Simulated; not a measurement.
# Ge in Cu(100), 2x2: scattering by a point defect, part 2 of 3

Aim: the resistance that Ge in Cu(100), 2x2 adds to the host.

unnamed code; plane-wave DFT, PBE, PAW files; ballistic transport by layer matching (Landauer), zero bias; PAW set soft_1 (the session's first sound run).

So far, resistivity per at.% scaled from this dense plane, with the factor 3/4 for isotropic scattering (µΩ cm): step 3 (resistance at ideal sites) 2.77.

## 4. Relaxing the neighbours

The neighbours of the defect are let go while the lead's layers stay on their sites, since a lead must repeat to 0.01 Å.

This step: plane-wave DFT, PBE, PAW files; relaxation with the lead's layers held; PAW set soft_1.

The input, input.yaml:

```yaml
crystal:
  lattice:
    - [5.1123254594, 0.0, 0.0]
    - [0.0, 5.1123254594, 0.0]
    - [0.0, 0.0, 25.30472]
  atoms:
    - { symbol: Cu, position: [0.0, 0.0, 0.0357142857] }
    - { symbol: Cu, position: [0.0, 0.5, 0.0357142857] }
    - { symbol: Cu, position: [0.5, 0.0, 0.0357142857] }
    - { symbol: Cu, position: [0.5, 0.5, 0.0357142857] }
    - { symbol: Cu, position: [0.25, 0.25, 0.1071428571] }
    - { symbol: Cu, position: [0.25, 0.75, 0.1071428571] }
    - { symbol: Cu, position: [0.75, 0.25, 0.1071428571] }
    - { symbol: Cu, position: [0.75, 0.75, 0.1071428571] }
    - { symbol: Cu, position: [0.0, 0.0, 0.1785714286] }
    - { symbol: Cu, position: [0.0, 0.5, 0.1785714286] }
    - { symbol: Cu, position: [0.5, 0.0, 0.1785714286] }
    - { symbol: Cu, position: [0.5, 0.5, 0.1785714286] }
    - { symbol: Cu, position: [0.25, 0.25, 0.25] }
    - { symbol: Cu, position: [0.25, 0.75, 0.25] }
    - { symbol: Cu, position: [0.75, 0.25, 0.25] }
    - { symbol: Cu, position: [0.75, 0.75, 0.25] }
    - { symbol: Cu, position: [0.0, 0.0, 0.3214285714] }
    - { symbol: Cu, position: [0.0, 0.5, 0.3214285714] }
    - { symbol: Cu, position: [0.5, 0.0, 0.3214285714] }
    - { symbol: Cu, position: [0.5, 0.5, 0.3214285714] }
    - { symbol: Cu, position: [0.25, 0.25, 0.3928571429] }
    - { symbol: Cu, position: [0.25, 0.75, 0.3928571429] }
    - { symbol: Cu, position: [0.75, 0.25, 0.3928571429] }
    - { symbol: Cu, position: [0.75, 0.75, 0.3928571429] }
    - { symbol: Cu, position: [0.0, 0.0, 0.4642857143] }
    - { symbol: Cu, position: [0.0, 0.5, 0.4642857143] }
    - { symbol: Cu, position: [0.5, 0.0, 0.4642857143] }
    - { symbol: Cu, position: [0.5, 0.5, 0.4642857143] }
    - { symbol: Ge, position: [0.25, 0.25, 0.5357142857] }
    - { symbol: Cu, position: [0.25, 0.75, 0.5357142857] }
    - { symbol: Cu, position: [0.75, 0.25, 0.5357142857] }
    - { symbol: Cu, position: [0.75, 0.75, 0.5357142857] }
    - { symbol: Cu, position: [0.0, 0.0, 0.6071428571] }
    - { symbol: Cu, position: [0.0, 0.5, 0.6071428571] }
    - { symbol: Cu, position: [0.5, 0.0, 0.6071428571] }
    - { symbol: Cu, position: [0.5, 0.5, 0.6071428571] }
    - { symbol: Cu, position: [0.25, 0.25, 0.6785714286] }
    - { symbol: Cu, position: [0.25, 0.75, 0.6785714286] }
    - { symbol: Cu, position: [0.75, 0.25, 0.6785714286] }
    - { symbol: Cu, position: [0.75, 0.75, 0.6785714286] }
    - { symbol: Cu, position: [0.0, 0.0, 0.75] }
    - { symbol: Cu, position: [0.0, 0.5, 0.75] }
    - { symbol: Cu, position: [0.5, 0.0, 0.75] }
    - { symbol: Cu, position: [0.5, 0.5, 0.75] }
    - { symbol: Cu, position: [0.25, 0.25, 0.8214285714] }
    - { symbol: Cu, position: [0.25, 0.75, 0.8214285714] }
    - { symbol: Cu, position: [0.75, 0.25, 0.8214285714] }
    - { symbol: Cu, position: [0.75, 0.75, 0.8214285714] }
    - { symbol: Cu, position: [0.0, 0.0, 0.8928571429] }
    - { symbol: Cu, position: [0.0, 0.5, 0.8928571429] }
    - { symbol: Cu, position: [0.5, 0.0, 0.8928571429] }
    - { symbol: Cu, position: [0.5, 0.5, 0.8928571429] }
    - { symbol: Cu, position: [0.25, 0.25, 0.9642857143] }
    - { symbol: Cu, position: [0.25, 0.75, 0.9642857143] }
    - { symbol: Cu, position: [0.75, 0.25, 0.9642857143] }
    - { symbol: Cu, position: [0.75, 0.75, 0.9642857143] }
kpoints:
  mp_grid: { grid: [4, 4, 1] }
hamiltonian:
  xc: pbe
  pseudopotentials: { kind: paw, paw: { folder: soft_1 } }
scf:
  occupations: { method: fermi_dirac, width: 0.1 }
relax:
  f_tol: 0.03
  max_steps: 40
  constraints:
    - { sites: [0, 1, 2, 3, 4, 5, 6, 7, 8, 9, 10, 11, 12, 13, 14, 15, 40, 41, 42, 43, 44, 45, 46, 47, 48, 49, 50, 51, 52, 53, 54, 55] }
```

The run is started by

```sh
$ dft run input.yaml --threads 4 --pin off --max-ram 15360MiB --backend cpu --events-out ev --progress --plain --runs-dir out
```

Numbers of over 12 decimals in the logs are rounded to 6 here.

The program printed:

```text
Warning: crystal.symmetry: narrowed to the stabiliser of the relax constraints — unitary ops 16 → 8; lowered at sites 16, 17, 18, 19, 40, 41, 42, 43 (the operations that carried what is held of a site onto what its image site leaves free; the constrained walk keeps no symmetry that its constraints do not admit)
[...]
Crystal: 56 atoms, lattice volume = 661.361 Å³
Basis set: ecut = 420 eV, 12885 PW (Γ), exchange–correlation on 72×72×360 points (8 copies of the dense FFT grid, shifted against one another)
Bands: 636, of which v1, the nominal top of the filled ones, is band 530 counted from 1 (529 counted from 0)
Symmetry: 8 space group operations
k-points: 6 of 16
[...]
SCF iter   1: F=—  HF=-368732.855405 eV  |F-HF|=—  |Δ(HF+E_count)|=         —  Δρ=2.76e-1  dr2=6.20e2  ethr=3.10e-3  ⟨swp⟩=4.7  Hψ=11285  notcnv=0  defer=22
[...]
SCF iter  14: F=-368679.850200 eV  HF=-368679.850207 eV  |F-HF|=7.64e-6  |Δ(HF+E_count)|=   3.23e-6  Δρ=1.85e-5  dr2=8.10e-6  ethr=2.12e-9  ⟨swp⟩=3.0  Hψ=9691  notcnv=0
SCF 1 converged in 14 iterations: F = -368679.850200 eV  dr2 = 8.10e-6
[...]
relax step   1: F+E_penalty+E_count = -368679.85019956 eV  Δ(F+E_penalty+E_count) = +0.000e0 eV  max|allowed force component| = 1.820e-1 eV/Å  Δτ_max = 0.0000 Å  (14 SCF iters, dr2 threshold 2.25e-5 eV, accepted)
[...]
iter 1 solved again at ethr=1.18e-6 eV; its pass at ethr=3.10e-3 eV (dr2=1.25e-2 eV) is discarded
[...]
SCF iter   7: F=-368679.875638 eV  HF=-368679.875641 eV  |F-HF|=2.40e-6  |Δ(HF+E_count)|=   6.62e-7  Δρ=1.65e-5  dr2=2.00e-6  ethr=1.96e-10  ⟨swp⟩=2.0  Hψ=12808  notcnv=0
SCF 2 converged in 7 iterations: F = -368679.875638 eV  dr2 = 2.00e-6
relax step   2: F+E_penalty+E_count = -368679.87563849 eV  Δ(F+E_penalty+E_count) = -2.544e-2 eV  max|allowed force component| = 1.096e-1 eV/Å  Δτ_max = 0.0204 Å  (7 SCF iters, dr2 threshold 2.07e-6 eV, accepted)
SCF iter   1: F=—  HF=-368679.900778 eV  |F-HF|=—  |Δ(HF+E_count)|=         —  Δρ=2.78e-3  dr2=3.07e-2  ethr=2.42e-5  ⟨swp⟩=5.0  Hψ=9164  notcnv=0  defer=481
[...]
SCF iter  12: F=-368679.890116 eV  HF=-368679.890116 eV  |F-HF|=8.67e-9  |Δ(HF+E_count)|=   7.68e-9  Δρ=6.97e-7  dr2=8.63e-9  ethr=9.44e-12  ⟨swp⟩=3.0  Hψ=9989  notcnv=0
SCF 3 converged in 12 iterations: F = -368679.890116 eV  dr2 = 8.63e-9
relax step   3: F+E_penalty+E_count = -368679.89011602 eV  Δ(F+E_penalty+E_count) = -1.448e-2 eV  max|allowed force component| = 4.957e-3 eV/Å  Δτ_max = 0.0306 Å  (12 SCF iters, accepted)
SCF converged after 12 iterations
Free energy (F): -368679.890116 eV
[...]
Internal energy: -368679.102591 eV  (E = F + TS)
E sigma→0 (E₀):  -368679.496353 eV
Entropy (-TS):   -0.787525 eV (-14.063 meV/atom)
Fermi energy:    16.475126 eV
[...]
--- Forces (eV/Å), atoms counted from 1 ---
  atom   1  Cu     0.01463590     0.01463590    -0.00026442
  atom   2  Cu     0.01463590    -0.01463590    -0.00026442
  atom   3  Cu    -0.01463590     0.01463590    -0.00026442
  atom   4  Cu    -0.01463590    -0.01463590    -0.00026442
  atom   5  Cu    -0.00000000     0.00000000    -0.00159252
  atom   6  Cu     0.00000000     0.00000000     0.00209212
  atom   7  Cu    -0.00000000     0.00000000     0.00209212
  atom   8  Cu     0.00000000     0.00000000    -0.00077719
  atom   9  Cu     0.00441182     0.00441182     0.00397229
  atom  10  Cu     0.00441182    -0.00441182     0.00397229
  atom  11  Cu    -0.00441182     0.00441182     0.00397229
  atom  12  Cu    -0.00441182    -0.00441182     0.00397229
  atom  13  Cu     0.00000000     0.00000000    -0.07616424
  atom  14  Cu    -0.00000000     0.00000000    -0.07429200
  atom  15  Cu    -0.00000000     0.00000000    -0.07429200
  atom  16  Cu     0.00000000     0.00000000    -0.09065755
  atom  17  Cu     0.00002409     0.00002409     0.00059177
  atom  18  Cu     0.00002409    -0.00002409     0.00059177
  atom  19  Cu    -0.00002409     0.00002409     0.00059177
  atom  20  Cu    -0.00002409    -0.00002409     0.00059177
  atom  21  Cu    -0.00000000     0.00000000    -0.00207267
  atom  22  Cu     0.00000000     0.00000000     0.00183730
  atom  23  Cu    -0.00000000     0.00000000     0.00183730
  atom  24  Cu    -0.00000000     0.00000000    -0.00425302
  atom  25  Cu     0.00020612     0.00020612    -0.00099529
  atom  26  Cu     0.00020612    -0.00020612    -0.00099529
  atom  27  Cu    -0.00020612     0.00020612    -0.00099529
  atom  28  Cu    -0.00020612    -0.00020612    -0.00099529
  atom  29  Ge     0.00000000     0.00000000     0.00003981
  atom  30  Cu    -0.00000000     0.00000000     0.00012893
  atom  31  Cu     0.00000000     0.00000000     0.00012893
  atom  32  Cu     0.00000000     0.00000000     0.00010135
  atom  33  Cu    -0.00002834    -0.00002834     0.00122901
  atom  34  Cu    -0.00002834     0.00002834     0.00122901
  atom  35  Cu     0.00002834    -0.00002834     0.00122901
  atom  36  Cu     0.00002834     0.00002834     0.00122901
  atom  37  Cu     0.00000000     0.00000000     0.00027614
  atom  38  Cu    -0.00000000     0.00000000    -0.00231882
  atom  39  Cu     0.00000000     0.00000000    -0.00231882
  atom  40  Cu     0.00000000     0.00000000     0.00495740
[...]
atom  45  Cu     0.00000000     0.00000000     0.00282663
  atom  46  Cu    -0.00000000     0.00000000    -0.00441832
  atom  47  Cu    -0.00000000     0.00000000    -0.00441832
  atom  48  Cu     0.00000000     0.00000000     0.00616420
  atom  49  Cu     0.00442870     0.00442870    -0.00745624
  atom  50  Cu     0.00442870    -0.00442870    -0.00745624
  atom  51  Cu    -0.00442870     0.00442870    -0.00745624
  atom  52  Cu    -0.00442870    -0.00442870    -0.00745624
  atom  53  Cu    -0.00000000     0.00000000     0.00168805
  atom  54  Cu    -0.00000000     0.00000000    -0.00199126
  atom  55  Cu     0.00000000     0.00000000    -0.00199126
  atom  56  Cu     0.00000000     0.00000000     0.00096270
  max |Σ_I F_I| component: 5.08e-5 eV/Å
--- Relaxed structure (3 steps of the walk, 3 accepted, 0 SCFs on fresh bases) ---
  F+E_penalty+E_count = -368679.89011602 eV   max|allowed force component| = 4.957e-3 eV/Å
  atoms:
    - { symbol: Cu, position: [0.0, 0.0, 0.035714] }
    - { symbol: Cu, position: [0.0, 0.500000, 0.035714] }
    - { symbol: Cu, position: [0.500000, 0.0, 0.035714] }
    - { symbol: Cu, position: [0.500000, 0.500000, 0.035714] }
    - { symbol: Cu, position: [0.250000, 0.250000, 0.107143] }
    - { symbol: Cu, position: [0.250000, 0.750000, 0.107143] }
    - { symbol: Cu, position: [0.750000, 0.250000, 0.107143] }
    - { symbol: Cu, position: [0.750000, 0.750000, 0.107143] }
    - { symbol: Cu, position: [0.0, 0.0, 0.178571] }
    - { symbol: Cu, position: [0.0, 0.500000, 0.178571] }
    - { symbol: Cu, position: [0.500000, 0.0, 0.178571] }
    - { symbol: Cu, position: [0.500000, 0.500000, 0.178571] }
    - { symbol: Cu, position: [0.250000, 0.250000, 0.250000] }
    - { symbol: Cu, position: [0.250000, 0.750000, 0.250000] }
    - { symbol: Cu, position: [0.750000, 0.250000, 0.250000] }
    - { symbol: Cu, position: [0.750000, 0.750000, 0.250000] }
    - { symbol: Cu, position: [-0.000184811, -0.000184811, 0.320598] }
    - { symbol: Cu, position: [-0.000184811, 0.500185, 0.320598] }
    - { symbol: Cu, position: [0.500185, -0.000184811, 0.320598] }
    - { symbol: Cu, position: [0.500185, 0.500185, 0.320598] }
    - { symbol: Cu, position: [0.250000, 0.250000, 0.390842] }
    - { symbol: Cu, position: [0.250000, 0.750000, 0.391484] }
    - { symbol: Cu, position: [0.750000, 0.250000, 0.391484] }
    - { symbol: Cu, position: [0.750000, 0.750000, 0.391357] }
    - { symbol: Cu, position: [-0.00129469, -0.00129469, 0.462384] }
    - { symbol: Cu, position: [-0.00129469, 0.501295, 0.462384] }
    - { symbol: Cu, position: [0.501295, -0.00129469, 0.462384] }
    - { symbol: Cu, position: [0.501295, 0.501295, 0.462384] }
    - { symbol: Ge, position: [0.250000, 0.250000, 0.535311] }
    - { symbol: Cu, position: [0.250000, 0.750000, 0.535310] }
    - { symbol: Cu, position: [0.750000, 0.250000, 0.535310] }
    - { symbol: Cu, position: [0.750000, 0.750000, 0.535310] }
    - { symbol: Cu, position: [-0.00130792, -0.00130792, 0.608237] }
    - { symbol: Cu, position: [-0.00130792, 0.501308, 0.608237] }
    - { symbol: Cu, position: [0.501308, -0.00130792, 0.608237] }
    - { symbol: Cu, position: [0.501308, 0.501308, 0.608237] }
    - { symbol: Cu, position: [0.250000, 0.250000, 0.679764] }
    - { symbol: Cu, position: [0.250000, 0.750000, 0.679147] }
    - { symbol: Cu, position: [0.750000, 0.250000, 0.679147] }
    - { symbol: Cu, position: [0.750000, 0.750000, 0.679300] }
    - { symbol: Cu, position: [0.0, 0.0, 0.750000] }
[...]
- { symbol: Cu, position: [0.250000, 0.250000, 0.821429] }
    - { symbol: Cu, position: [0.250000, 0.750000, 0.821429] }
    - { symbol: Cu, position: [0.750000, 0.250000, 0.821429] }
    - { symbol: Cu, position: [0.750000, 0.750000, 0.821429] }
    - { symbol: Cu, position: [0.0, 0.0, 0.892857] }
    - { symbol: Cu, position: [0.0, 0.500000, 0.892857] }
    - { symbol: Cu, position: [0.500000, 0.0, 0.892857] }
    - { symbol: Cu, position: [0.500000, 0.500000, 0.892857] }
    - { symbol: Cu, position: [0.250000, 0.250000, 0.964286] }
    - { symbol: Cu, position: [0.250000, 0.750000, 0.964286] }
    - { symbol: Cu, position: [0.750000, 0.250000, 0.964286] }
    - { symbol: Cu, position: [0.750000, 0.750000, 0.964286] }
```

Wall time 3.5 min (4 threads of Intel Xeon Platinum 8488C (Sapphire Rapids), shared host); peak memory 6.7 GiB; 14 min of CPU time.

The steps of the relaxation:

```tsv
step	energy less that of the first step (eV)	largest force component (eV/Å)
1	0.0000	0.1820
2	-0.0254	0.1096
3	-0.0399	0.0050
```

The atoms that moved most (Å):

```tsv
atom	dx	dy	dz	length
Cu21	0.000	0.000	-0.051	0.051
Cu25	-0.007	-0.007	-0.048	0.049
Cu27	0.007	-0.007	-0.048	0.049
Cu26	-0.007	0.007	-0.048	0.049
Cu28	0.007	0.007	-0.048	0.049
Cu24	0.000	0.000	-0.038	0.038
Cu22	0.000	0.000	-0.035	0.035
Cu23	0.000	0.000	-0.035	0.035
```

Numbers from this step:

```yaml
free_energy: -368679.8901 eV
energy_at_zero_smearing: -368679.4964 eV
```

The largest force component on a free atom ends at 0.0050 eV/Å, under the tolerance of 0.03, after 3 steps.

(Part 2 of 3 ends here.)

[Logs are printed without paths, hosts, clocks, repeated set-up lines and the standing remarks that a program may print on its own settings, such as how far it seeks lower states.]

[Hosts, paths, dates, database ids (printed as entryN), source tags and the programs' standing remarks are cut or masked in the printed files.]
